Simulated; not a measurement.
## WF₃ (C2/m) at 3 levels of theory

One geometry, relaxed with PBE; plane waves with PAW potentials, scalar-relativistic. No spin polarisation. +U rows take U_eff W 6.20 eV on the d shells. Gaps are the least over mesh and band path; pressure is positive in compression.

```
W F
1.0
     2.30556   -3.99330   -0.00918
     2.30556    3.99330   -0.00918
    -1.52191    0.00000    6.09980
W F
2 6
Direct
  0.16665 0.83335 0.00000
  0.83335 0.16665 0.00000
  0.75294 0.75294 0.77326
  0.24706 0.24706 0.22674
  0.57613 0.90519 0.22691
  0.09481 0.42387 0.77309
  0.42387 0.09481 0.77309
  0.90519 0.57613 0.22691
```

```csv
level,cutoff (eV),k mesh,gap (eV),pressure (GPa)
PBE,420,10×10×6,0.52,0.0
r2SCAN,500,10×10×6,0.64,-4.8
PBE+U,420,10×10×6,0.59,1.7
```

Spin-orbit coupling matters for the bands of heavy elements and is left out. The cell holds layers, chains or molecules and no dispersion correction was added, so their binding is poorly described.

The structure comes from a proposed guess; another structure or a mixture of phases may lie lower.

Timing: 5 of the runs behind this (inputs of 8 atoms) needed 57 s to 3.8 min of wall time each (median 2.7 min), on one thread of Intel Xeon 6975P-C (Granite Rapids). The hosts were shared, so the times are rough. The program was a development build.
